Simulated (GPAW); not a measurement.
# CuO (F-43m) in GPAW: further runs

One crystal, CuO, is run at these levels: PBE, LDA+U; tasks: single point.

Everything below comes from runs of GPAW 26.7.0. Logs are shortened: lines on timing, memory, paths and dates and some standing lists are left out, and cuts for length are marked. The log counts tension as positive stress, the text compression.

### Step 1. Starting point

Symmetry: F-43m, No. 216, cubic system. Conventional cell: a = 4.655 Å, b = 4.655 Å, c = 4.655 Å, α = 90.00°, β = 90.00°, γ = 90.00°. Around Cu (site symmetry -43m) lie 4 O at 2.02 Å. O (site symmetry -43m) has 4 Cu at 2.02 Å as nearest neighbours.

Measurements of this composition are mostly on another form, of space group No. 15.

### Step 2. Single point, PBE

The input, run.py:

```python
from ase.dft.bandgap import bandgap
from ase.io import read, write
from ase.units import GPa
from gpaw import GPAW, PW

atoms = read('POSCAR')

calc = GPAW(mode=PW(650),
            xc='PBE',
            kpts={'size': (8, 8, 8), 'gamma': True},
            occupations={'name': 'fermi-dirac', 'width': 0.05},
            nbands=19,
            maxiter=120,
            txt='gpaw.txt')
atoms.calc = calc
energy = atoms.get_potential_energy()
forces = atoms.get_forces()
stress = atoms.get_stress()
calc.write('gs.gpw')
write('result.traj', atoms)
print(f'Energy: {energy:.6f} eV')
print('Forces (eV/A):')
print(forces.round(4))
print('Stress (GPa):', (stress / GPa).round(3))
print('Fermi level:', round(calc.get_fermi_level(), 4), 'eV')
print(f'Gap: {bandgap(calc)[0]:.4f} eV, direct: {bandgap(calc, direct=True)[0]:.4f} eV')
```

The input, POSCAR:

```
CuO
1.0
    0.0000000000      2.3272527300      2.3272527300
    2.3272527300      0.0000000000      2.3272527300
    2.3272527300      2.3272527300      0.0000000000
Cu O
1 1
Direct
    0.0000000000      0.0000000000      0.0000000000
    0.2500000000      0.2500000000      0.2500000000
```

Potentials or basis: GPAW PAW data sets (gpaw-data 1.2.1), pw.

Started as:

```bash
> OMP_NUM_THREADS=1 python run.py
```

gpaw.txt:

```text
__  _  _
 | _ |_)|_||  |
 |__||  | ||/\| - 26.7.0

Input parameters:
  mode=PW(ecut=650.0),
  kpts=MonkhorstPack(size=(8, 8, 8), gamma=True),
  maxiter=120,
  nbands=19,
  occupations=Occupations(name='fermi-dirac', width=0.05),
  xc=XC(name='PBE')

Diagonalizing LCAO Hamiltonian
Converting LCAO to pw mode

           O

       Cu

Atoms  # Å, Bohr magnetons
|   | symbol |        x |        y |        z |    initial magnetic moments |
|---|--------|----------|----------|----------|-----------------------------|
| 0 |     Cu | 0.000000 | 0.000000 | 0.000000 | ( 0.0000,  0.0000,  0.0000) |
| 1 |      O | 1.163626 | 1.163626 | 1.163626 | ( 0.0000,  0.0000,  0.0000) |

Unit cell  # Å
| periodic |        x |        y |        z |  lengths |    angles |
|----------|----------|----------|----------|----------|-----------|
|      yes | 0.000000 | 2.327253 | 2.327253 | 3.291232 | 60.000000 |
|      yes | 2.327253 | 0.000000 | 2.327253 | 3.291232 | 60.000000 |
|      yes | 2.327253 | 2.327253 | 0.000000 | 3.291232 | 60.000000 |

Number of symmetries: 24
Symmetry operations  # r_c * U_cc + t_c -> r_c
|    | kind |            matrix            |
|----|------|------------------------------|
|  0 |  E   |  1, 0, 0,  0, 1, 0,  0, 0, 1 |
|  1 |  σ   |  1, 0, 0,  0, 0, 1,  0, 1, 0 |
|  2 |  σ   |  1, 0,-1,  0, 1,-1,  0, 0,-1 |
|  3 |  C3  |  1, 0,-1,  0, 0,-1,  0, 1,-1 |
|  4 |  C3  |  1,-1, 0,  0,-1, 1,  0,-1, 0 |
|  5 |  σ   |  1,-1, 0,  0,-1, 0,  0,-1, 1 |
|  6 |  σ   |  0, 1, 0,  1, 0, 0,  0, 0, 1 |
|  7 |  C3  |  0, 1, 0,  0, 0, 1,  1, 0, 0 |
|  8 |  C2  |  0, 1,-1,  1, 0,-1,  0, 0,-1 |
|  9 |  S4  |  0, 1,-1,  0, 0,-1,  1, 0,-1 |
| 10 |  C3  |  0, 0, 1,  1, 0, 0,  0, 1, 0 |
| 11 |  σ   |  0, 0, 1,  0, 1, 0,  1, 0, 0 |
| 12 |  S4  |  0, 0,-1,  1, 0,-1,  0, 1,-1 |
| 13 |  C3  |  0, 0,-1,  0, 1,-1,  1, 0,-1 |
| 14 |  S4  |  0,-1, 1,  1,-1, 0,  0,-1, 0 |
| 15 |  C2  |  0,-1, 1,  0,-1, 0,  1,-1, 0 |
| 16 |  C3  |  0,-1, 0,  1,-1, 0,  0,-1, 1 |
| 17 |  S4  |  0,-1, 0,  0,-1, 1,  1,-1, 0 |
| 18 |  S4  | -1, 1, 0, -1, 0, 1, -1, 0, 0 |
| 19 |  C3  | -1, 1, 0, -1, 0, 0, -1, 0, 1 |
| 20 |  C3  | -1, 0, 1, -1, 1, 0, -1, 0, 0 |
| 21 |  S4  | -1, 0, 1, -1, 0, 0, -1, 1, 0 |
| 22 |  σ   | -1, 0, 0, -1, 1, 0, -1, 0, 1 |
| 23 |  C2  | -1, 0, 0, -1, 0, 1, -1, 1, 0 |

BZ-sampling:
  Number of BZ points: 512
  Number of IBZ points: 29

  Monkhorst-Pack size: [8, 8, 8]
  Monkhorst-Pack shift: [0.0625, 0.0625, 0.0625]

K-points  # in reciprocal-cell coordinates
|     |                                coordinates |     weight |
|-----|--------------------------------------------|------------|
|   0 | (  0.00000000,   0.00000000,   0.00000000) | 0.00195312 |
|   1 | (  0.12500000,   0.12500000,   0.00000000) | 0.01171875 |
|   2 | (  0.12500000,   0.12500000,   0.12500000) | 0.01562500 |
|   3 | (  0.25000000,   0.12500000,   0.12500000) | 0.02343750 |
|   4 | (  0.25000000,   0.25000000,   0.00000000) | 0.01171875 |
|   5 | (  0.25000000,   0.25000000,   0.12500000) | 0.04687500 |
|   6 | (  0.25000000,   0.25000000,   0.25000000) | 0.01562500 |
|   7 | (  0.37500000,   0.25000000,  -0.37500000) | 0.04687500 |
|   8 | (  0.37500000,   0.25000000,   0.12500000) | 0.04687500 |
|   9 | (  0.37500000,   0.25000000,   0.25000000) | 0.04687500 |
| ... |                                            |            |
|  28 | (  0.50000000,   0.50000000,   0.50000000) | 0.00781250 |

Plane wave coefficients: 960
Cutoff: 650.0 eV

Spin-components: 1 (collinear spins)
Bands:           19
Projectors:      11
Spin-degeneracy: 2
Datatype:        complex128

Parallelization:
  kpt:    1
  domain: 1
  band:   1

Density:
  Valence electrons: 17.0
  Components: 1
  Grid points: [20 20 20]
  Charge: 0.0  # |e|

Potential:
  Grid points: [20 20 20]

species:
  Cu:
    name:    Copper
    Z:       29.0
    valence: 11
    core:    18
    charge:  0.0  # [|e|]
    compensation charges:
      type: gauss
      rc: 0.33  # [Å]
      lmax: 2
    cutoffs:
      filter: 2.06  # [Å]
      core: 2.43  # [Å]
    projectors
    | kind |    occ | energy [eV] | rcut [Å] |
    |------|--------|-------------|----------|
    |   4s |  1.000 |      -4.609 |    1.164 |
    |   4p |  0.000 |      -0.698 |    1.164 |
    |   3d | 10.000 |      -5.039 |    1.058 |
    |    s |        |      22.603 |    1.164 |
    |    p |        |      26.513 |    1.164 |
    |    d |        |      22.172 |    1.058 |

    Using partial waves for Cu as LCAO basis

  O:
    name:    Oxygen
    Z:       8.0
    valence: 6
    core:    2
    charge:  0.0  # [|e|]
    compensation charges:
      type: gauss
      rc: 0.21  # [Å]
      lmax: 2
    cutoffs:
      filter: 1.17  # [Å]
      core: 0.83  # [Å]
    projectors
    | kind |    occ | energy [eV] | rcut [Å] |
    |------|--------|-------------|----------|
    |   2s |  2.000 |     -23.961 |    0.688 |
    |   2p |  4.000 |      -9.029 |    0.598 |
    |    s |        |       3.251 |    0.688 |
    |    p |        |      18.182 |    0.598 |
    |    d |        |       0.000 |    0.619 |

    Using partial waves for O as LCAO basis

Reference energy: -47062.304142  # eV

eigensolver:
  PPCG
  Converge bands: occupied
  niter=2

density mixing:
  MSR1-Mixer
  Pratt-step length: 0.05
  Maximum mixing coefficient: 0.75
  Old densities: 10
  SVD Regularization: 0.005
  Good broyden scale: 1.0
  Trust region scale: 1.0
  Backstep threshold: 4.0
  History deletion threshold: 6.0
  Fourier metric: weight=20.0, sigma=0.015

occupation numbers:
  Fermi-Dirac:
    width: 0.0500  # eV

poisson solver:
  ecut: 5200.0  # eV

xc functional:
  name: PBE with 2 nearest neighbor stencil

convergence criteria:
- Maximum [total energy] change in last 3 cyles: 0.0005 eV / valence electron
- Maximum integral of absolute [dens]ity change: 0.0001 electrons / valence electron
- Maximum integral of absolute [eigenst]ate change: 4e-08 eV^2 / valence electron
maximum number of iterations: 120

SCF iterations
|iter     | |      energy | eigst |  dens |
|---------|-|-------------|-------|-------|
|iter:   1| |  -12.623620 | -0.12 |       |
|iter:   2| |  -11.319889 | -2.00 | -0.88 |
|iter:   3| |   -9.635623 | -1.46 | -0.97 |
|iter:   4| |   -9.614451 | -3.81 | -1.56 |
|iter:   5| |   -9.595939 | -3.40 | -1.71 |
|iter:   6| |   -9.595930 | -5.20 | -2.83 |
|iter:   7| |   -9.595984c| -5.79 | -3.05 |
|iter:   8| |   -9.595977c| -7.01 | -3.86 |
|iter:   9| |   -9.595977c| -8.69c| -4.64c|

Converged in 9 steps
Energy contributions relative to reference atoms: (reference = -47062.304142)

Energy contributions:
  Kinetic:          -5.024089
  Coulomb:           0.943317
  Zero:              0.238002
  External:          0.000000
  Xc:               -5.742766
  Entropy:          -0.020882
  Spinorbit:         0.000000
  ----------------------------
  Free energy:      -9.606418
  Extrapolated:     -9.595977

dipole moment: (-11.125896, -11.125896, -11.125896)  # |e|*Ang

Fermi level: 3.738
Eigenvalues  # (at kpt = [0.000, 0.000, 0.000])
| band index |      eig [eV] | occ [0-2] |
|------------|---------------|-----------|
|          0 |       -14.534 |     2.000 |
|          1 |        -0.629 |     2.000 |
|          2 |        -0.629 |     2.000 |
|          3 |        -0.629 |     2.000 |
|          4 |         1.901 |     2.000 |
|          5 |         1.901 |     2.000 |
|          6 |         4.454 |     0.000 |
|          7 |         4.454 |     0.000 |
|          8 |         4.454 |     0.000 |
|          9 |         4.618 |     0.000 |
|         10 |        17.564 |     0.000 |
|         11 |        17.564 |     0.000 |
|         12 |        17.564 |     0.000 |
|         13 |        23.984 |     0.000 |
|        ... |               |           |
|         18 |        26.027 |     0.000 |

No gap
No difference between direct/indirect transitions

Forces  # eV/Ang
|        x |        y |        z |
|----------|----------|----------|
|  0.00000 |  0.00000 | -0.00000 |  # Cu   0
| -0.00000 | -0.00000 |  0.00000 |  # O    1

Stress tensor  # eV/Ang^3
|         x |         y |         z |
|-----------|-----------|-----------|
|  0.063843 |  0.000000 | -0.000000 |
|  0.000000 |  0.063843 | -0.000000 |
| -0.000000 | -0.000000 |  0.063843 |

# Writing to gs.gpw (mode='')
```

Wall time 13 s (1 thread of Intel Xeon Platinum 8175M at 2.50GHz (Skylake/Cascade Lake), shared host); peak memory 0.15 GiB.

Results:

- Free energy: -9.6064 eV
- Pressure: -10.2 GPa
- Band gap on the k mesh: none (metal or under the smearing width)

Levels at points of the mesh, in eV from the Fermi level:
| k point | band 5 | band 6 | band 7 | band 8 | band 9 | band 10 | band 11 | band 12 | band 13 | band 14 |
| --- | --- | --- | --- | --- | --- | --- | --- | --- | --- | --- |
| (0.00, 0.00, 0.00) | -1.84 | -1.84 | 0.72 | 0.72 | 0.72 | 0.88 | 13.83 | 13.83 | 13.83 | 20.25 |
| (0.50, 0.50, 0.00) | -2.04 | -1.64 | -1.28 | -1.02 | -1.02 | 5.77 | 9.20 | 11.35 | 14.11 | 14.11 |
| (0.50, 0.50, 0.50) | -1.74 | -1.74 | -1.66 | -0.01 | -0.01 | 5.81 | 7.62 | 13.49 | 13.49 | 17.31 |

Caveat: with this Cu data set, volumes or pressures lay over 1.5 % or 2 GPa off other programs in two to four cells of ten; the cutoff is short for stress and forces, so pressures can be off by a GPa or more; an odd number of electrons without spin polarisation forces a metal; a magnetic or distorted state may lie lower; the run has no spin polarisation; semilocal functionals often make such compounds metallic where correlation or magnetic order opens a gap, which also shifts bond lengths.

### Step 3. Single point, LDA+U

Edit run.py of step 2 so:

```diff
@@ -1,3 +1,4 @@
+from ase import Atoms
 from ase.dft.bandgap import bandgap
-from ase.io import read, write
+from ase.io import write
 from ase.units import GPa
@@ -5,8 +6,15 @@
 
-atoms = read('POSCAR')
+atoms = Atoms(['Cu', 'O'],
+              cell=[[0.0, 2.32725273, 2.32725273],
+                    [2.32725273, 0.0, 2.32725273],
+                    [2.32725273, 2.32725273, 0.0]],
+              scaled_positions=[[0.0, 0.0, 0.0],
+                                [0.25, 0.25, 0.25]],
+              pbc=True)
 
 calc = GPAW(mode=PW(650),
-            xc='PBE',
+            xc='LDA',
             kpts={'size': (8, 8, 8), 'gamma': True},
             occupations={'name': 'fermi-dirac', 'width': 0.05},
+            setups={'Cu': ':d,8.0'},
             nbands=19,
```

Potentials or basis: the program's PAW data sets (release 1.2.1) made for this functional, pw.

Started as:

```bash
> OMP_NUM_THREADS=1 python run.py
```

Run time: 8.9 s. Hardware: 1 thread of Arm Neoverse V1, shared host; peak memory 0.14 GiB.

Results (log left out):

```yaml
Free_energy: -10.4137 eV
Pressure: -20.8 GPa
Band_gap_on_the_k_mesh: none (metal or under the smearing width)
```

Levels at points of the mesh, in eV from the Fermi level:
| k point | band 5 | band 6 | band 7 | band 8 | band 9 | band 10 | band 11 | band 12 | band 13 | band 14 |
| --- | --- | --- | --- | --- | --- | --- | --- | --- | --- | --- |
| (0.00, 0.00, 0.00) | -3.03 | -3.03 | 0.78 | 0.78 | 0.78 | 1.98 | 14.99 | 14.99 | 14.99 | 21.09 |
| (0.50, 0.50, 0.00) | -2.86 | -2.63 | -1.91 | -1.18 | -1.18 | 6.66 | 10.35 | 11.89 | 15.06 | 15.06 |
| (0.50, 0.50, 0.50) | -2.85 | -2.85 | -2.33 | 0.03 | 0.03 | 6.92 | 8.42 | 14.48 | 14.48 | 18.23 |

Caveat: with this Cu data set, volumes or pressures lay over 1.5 % or 2 GPa off other programs in two to four cells of ten; the cutoff is short for stress and forces, so pressures can be off by a GPa or more; an odd number of electrons without spin polarisation forces a metal; a magnetic or distorted state may lie lower; the run has no spin polarisation; U without spin polarisation on a metal has little footing.
